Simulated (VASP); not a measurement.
# AgRhO2 (delafossite (3R)): a PBE single-point calculation in VASP

INCAR

```
GGA = PE
LWAVE = .FALSE.
LCHARG = .FALSE.
NSW = 0
IBRION = -1
LASPH = .TRUE.
ISIF = 2
NBANDS = 27
EDIFF = 1E-7
PREC = Accurate
SIGMA = 0.02
ISMEAR = -1
ENCUT = 520
LREAL = .FALSE.
NELM = 120
```

KPOINTS

```
KPOINTS created by Atomic Simulation Environment
0
Gamma
10 10 10
0 0 0
```

KPOINTS_OPT

```
special points
11
Reciprocal
0.0000000000 0.0000000000 0.0000000000 1
0.5000000000 0.5000000000 0.5000000000 1
0.8197980328 0.1802019672 0.5000000000 1
0.5000000000 -0.1802019672 0.1802019672 1
0.5000000000 0.0000000000 0.0000000000 1
0.3401009836 -0.3401009836 0.0000000000 1
0.6598990164 0.0000000000 0.3401009836 1
0.5000000000 0.0000000000 0.5000000000 1
0.1000000000 0.4000000000 0.4000000000 1
-0.0104170000 0.3541670000 -0.3697920000 1
0.0963540000 0.4140620000 0.4140620000 1
```

POSCAR

```
Ag Rh O
 1.0000000000000000
     1.5372360577427746    0.8875236517292663    6.2287421686615643
    -1.5372360577427746    0.8875236517292663    6.2287421686615643
    -0.0000000000000000   -1.7750473035081038    6.2287421686545015
 Ag  Rh  O
   1   1   2
Cartesian
  0.0000000000000000 -0.0000000000000000 -0.0000000000000000
  0.0000000000000001 -0.0000000000247853  9.3431132529888163
 -0.0000000000000000 -0.0000000000055807  2.1036843358825927
 -0.0000000000000001 -0.0000000000439903 16.5825421700950386
```

VASP ran with the recommended PBE PAW datasets (38 valence electrons in the cell).

Command

```
mpirun -np 1 vasp_std
```

OSZICAR

```
N       E                     dE             d eps       ncg     rms          rms(c)
DAV:   1     0.349329133224E+03    0.34933E+03   -0.22110E+04  6352   0.145E+03
DAV:   2    -0.923040834969E+01   -0.35856E+03   -0.34592E+03  6844   0.404E+02
DAV:   3    -0.255294981483E+02   -0.16299E+02   -0.16137E+02  7256   0.912E+01
DAV:   4    -0.256645516065E+02   -0.13505E+00   -0.13497E+00  6859   0.865E+00
DAV:   5    -0.256658265320E+02   -0.12749E-02   -0.12749E-02  6876   0.861E-01    0.252E+01
DAV:   6    -0.228392069314E+02    0.28266E+01   -0.14150E+01  6968   0.367E+01    0.130E+01
DAV:   7    -0.222315072848E+02    0.60770E+00   -0.39106E+00  6812   0.238E+01    0.982E+00
DAV:   8    -0.221492511807E+02    0.82256E-01   -0.66215E-01  6588   0.774E+00    0.228E+00
DAV:   9    -0.221375277500E+02    0.11723E-01   -0.54016E-02  7241   0.289E+00    0.349E-01
DAV:  10    -0.221377562707E+02   -0.22852E-03   -0.75231E-03  6681   0.579E-01    0.247E-01
DAV:  11    -0.221378183684E+02   -0.62098E-04   -0.69810E-04  6980   0.246E-01    0.714E-02
DAV:  12    -0.221377844251E+02    0.33943E-04   -0.74802E-05  6975   0.116E-01    0.224E-02
DAV:  13    -0.221377844471E+02   -0.22006E-07   -0.15451E-05  6780   0.313E-02    0.113E-02
DAV:  14    -0.221377838236E+02    0.62352E-06   -0.25846E-06  7071   0.146E-02    0.286E-03
DAV:  15    -0.221377837327E+02    0.90934E-07   -0.45835E-07  6825   0.570E-03
   1 F= -.22137784E+02 E0= -.22137784E+02  d E =-.472003E-07
       N       E                     dE             ncg
DAV:   1     0.833182435735E+04   -0.12362E+05      602
DAV:   2     0.453077378559E+04   -0.38011E+04      664
DAV:   3     0.436663856059E+04   -0.16414E+03      669
DAV:   4     0.436520813577E+04   -0.14304E+01      667
DAV:   5     0.436519031738E+04   -0.17818E-01      655
DAV:   6     0.436518985399E+04   -0.46339E-03      739
DAV:   7     0.436518984261E+04   -0.11380E-04      692
DAV:   8     0.436518984224E+04   -0.36478E-06      584
DAV:   9     0.436518984223E+04   -0.10145E-07      390
```

From OUTCAR

```
k-points           NKPTS =    116   k-points in BZ     NKDIM =    116   number of bands    NBANDS=     27

   NELECT =      38.0000    total number of electrons

   dimension x,y,z NGX =    48 NGY =   48 NGZ =   48
   dimension x,y,z NGXF=    96 NGYF=   96 NGZF=   96

  energy-cutoff  :      520.00
  volume of cell :       50.99
      direct lattice vectors                 reciprocal lattice vectors
     1.537236058  0.887523652  6.228742169     0.325259089  0.187788423  0.053515353
    -1.537236058  0.887523652  6.228742169    -0.325259089  0.187788423  0.053515353
     0.000000000 -1.775047304  6.228742169     0.000000000 -0.375576845  0.053515353

 k-points in reciprocal lattice and weights: KPOINTS created by Atomic Simulation Env
   0.00000000  0.00000000  0.00000000       0.001
   0.10000000 -0.00000000  0.00000000       0.006
   0.20000000 -0.00000000  0.00000000       0.006
   0.30000000  0.00000000 -0.00000000       0.006
   0.40000000 -0.00000000  0.00000000       0.006
   0.50000000 -0.00000000  0.00000000       0.003
   0.10000000  0.10000000  0.00000000       0.006
   0.20000000  0.10000000 -0.00000000       0.012
   ...

 E-fermi :   6.9153

 k-point     1 :       0.0000    0.0000    0.0000
  band No.  band energies     occupation
      1     -39.8744      2.00000
      2     -39.8744      2.00000
      3     -39.7864      2.00000
      4     -13.2668      2.00000
      5     -11.8483      2.00000
      6      -1.2860      2.00000
      7       0.0036      2.00000
      8       0.0036      2.00000
      9       1.4785      2.00000
     10       2.6395      2.00000
     11       2.6395      2.00000
     12       2.7471      2.00000
     13       3.3688      2.00000
     14       3.3688      2.00000
     15       3.7449      2.00000
     16       3.7449      2.00000
     17       5.0119      2.00000
     18       5.0119      2.00000
     19       5.6561      2.00000
     20       8.0569      0.00000
     21       9.6136      0.00000
     22       9.6136      0.00000
     23      12.3493      0.00000
     24      14.2572      0.00000
     25      17.7303      0.00000
     26      22.5480      0.00000
     27      23.4126      0.00000

 k-point     2 :       0.1000   -0.0000    0.0000
  band No.  band energies     occupation
      1     -39.8911      2.00000
      2     -39.8782      2.00000
      3     -39.7836      2.00000
      4     -13.1738      2.00000
      5     -11.8867      2.00000
      6      -1.1580      2.00000
      7      -0.0788      2.00000
      8       0.0951      2.00000
      9       1.6230      2.00000
     10       2.5777      2.00000
     11       2.7346      2.00000
     12       2.8774      2.00000
     13       3.2344      2.00000
     14       3.2514      2.00000
     15       3.3062      2.00000
     16       3.5291      2.00000
     17       5.2394      2.00000
     18       5.3573      2.00000
     19       5.7136      2.00000
     20       8.1914      0.00000
     21       9.2944      0.00000
     22       9.5412      0.00000
     23      12.7881      0.00000
     24      14.5166      0.00000
     25      18.1612      0.00000
     26      21.6621      0.00000
     27      22.4262      0.00000

 k-point     3 :       0.2000   -0.0000    0.0000
  band No.  band energies     occupation
      1     -39.9346      2.00000
      2     -39.8880      2.00000
      3     -39.7762      2.00000
      4     -12.9262      2.00000
      5     -11.9852      2.00000
      6      -0.8164      2.00000
      7      -0.1869      2.00000
      8       0.3282      2.00000
      9       1.7120      2.00000
     10       2.1593      2.00000
     11       2.6767      2.00000
     12       2.7410      2.00000
     13       3.0256      2.00000
     14       3.0396      2.00000
     15       3.4886      2.00000
     16       3.5048      2.00000
     17       5.4608      2.00000
     18       5.8583      2.00000
     19       5.8953      2.00000
     20       8.3409      0.00000
     21       8.8583      0.00000
     22       9.3902      0.00000
     23      13.7186      0.00000
     24      15.2195      0.00000
     25      18.9563      0.00000
     26      19.4151      0.00000
     27      20.7912      0.00000

 k-point     4 :       0.3000    0.0000   -0.0000
  band No.  band energies     occupation
      1     -39.9879      2.00000
      2     -39.9002      2.00000
      3     -39.7670      2.00000
      4     -12.6188      2.00000
      5     -12.0932      2.00000
      6      -0.4260      2.00000
      7      -0.1656      2.00000
      8       0.5837      2.00000
      9       1.0087      2.00000
     10       1.9562      2.00000
     11       2.3517      2.00000
     12       2.4256      2.00000
     13       3.3416      2.00000
     14       3.3845      2.00000
     15       3.6233      2.00000
     16       3.8841      2.00000
     17       5.5417      2.00000
     18       6.0945      2.00000
     19       6.1607      2.00000
     20       8.3120      0.00000
     21       8.8243      0.00000
     22       9.3056      0.00000
     23      14.7883      0.00000
     24      15.4564      0.00000
     25      17.0244      0.00000
     26      19.3352      0.00000
     27      20.7395      0.00000

 k-point     5 :       0.4000   -0.0000    0.0000
  band No.  band energies     occupation
      1     -40.0308      2.00000
      2     -39.9101      2.00000
      3     -39.7596      2.00000
      4     -12.4165      2.00000
      5     -12.1195      2.00000
      6      -0.4569      2.00000
      7       0.0719      2.00000
      8       0.7332      2.00000
      9       0.8191      2.00000
     10       1.7680      2.00000
     11       1.9018      2.00000
     12       2.1473      2.00000
     13       3.5769      2.00000
     14       3.7028      2.00000
     15       3.8337      2.00000
     16       4.5840      2.00000
     17       5.5320      2.00000
     18       6.0156      2.00000
     19       6.2758      2.00000
     20       8.5550      0.00000
     21       9.0019      0.00000
     22       9.3373      0.00000
     23      13.4125      0.00000
     24      15.9226      0.00000
     25      17.5102      0.00000
     26      18.2397      0.00000
     27      19.6887      0.00000

 k-point     6 :       0.5000   -0.0000    0.0000
  band No.  band energies     occupation
      1     -40.0470      2.00000
      2     -39.9139      2.00000
      3     -39.7568      2.00000
      4     -12.3862      2.00000
      5     -12.0787      2.00000
      6      -0.5980      2.00000
      7       0.2068      2.00000
      8       0.7694      2.00000
      9       1.1418      2.00000
     10       1.3380      2.00000
     11       1.7661      2.00000
     12       2.0956      2.00000
     13       3.5932      2.00000
     14       3.8313      2.00000
     15       3.9651      2.00000
     16       5.0985      2.00000
     17       5.4452      2.00000
     18       5.9080      2.00000
     19       6.2120      2.00000
     20       8.7527      0.00000
     21       9.2987      0.00000
     22       9.3728      0.00000
     23      12.2517      0.00000
     24      16.7448      0.00000
     25      17.4881      0.00000
     26      17.8152      0.00000
     27      19.3260      0.00000

 k-point     7 :       0.1000    0.1000    0.0000
  band No.  band energies     occupation
      1     -39.8911      2.00000
      2     -39.8782      2.00000
      3     -39.7836      2.00000
      4     -13.1714      2.00000
      5     -11.8904      2.00000
      6      -1.1437      2.00000
      7      -0.0690      2.00000
      8       0.0925      2.00000
      9       1.6224      2.00000
     10       2.5771      2.00000
     11       2.7347      2.00000
     12       2.8811      2.00000
     13       3.0138      2.00000
     14       3.2746      2.00000
     15       3.4546      2.00000
     16       3.5209      2.00000
     17       5.2599      2.00000
     18       5.3373      2.00000
     19       5.7630      2.00000
     20       8.1776      0.00000
     21       9.3065      0.00000
     22       9.5509      0.00000
     23      12.7198      0.00000
     24      14.5664      0.00000
     25      18.1554      0.00000
     26      21.5959      0.00000
     27      22.4478      0.00000

 ...

  Total        1.3727400      1.3727400      1.5866183      0.0000000     -0.0000000      0.0000000
  in kB       43.1346977     43.1346977     49.8552553      0.0000000     -0.0000000      0.0000000
  external PRESSURE =      45.3748836 kB  Pullay stress =       0.0000000 kB

 POSITION                                       TOTAL-FORCE (eV/Angst)
 -----------------------------------------------------------------------------------
      0.00000      0.00000      0.00000         0.000000      0.000000      0.000000
      0.00000     -0.00000      9.34311         0.000000      0.000000      0.000000
      0.00000     -0.00000      2.10368         0.000000     -0.000000      0.001965
      0.00000     -0.00000     16.58254         0.000000      0.000000     -0.001965
 -----------------------------------------------------------------------------------
    total drift:                               -0.000000     -0.000000     -0.000000

  FREE ENERGIE OF THE ION-ELECTRON SYSTEM (eV)
  ---------------------------------------------------
  free  energy   TOTEN  =       -22.1377837327 eV

  energy  without entropy=      -22.1377836855  energy(sigma->0) =      -22.13778371
```

```
gap between bands v and c : 0.47 eV
least direct gap          : 0.71 eV
pressure                  : 4.5 GPa
```

Band v is the last that the valence electrons fill when counted band by band, and c is the next.

The run took about 6.9 min on one core of a shared host (Intel Xeon Platinum 8488C) and held 0.48 GiB at most.
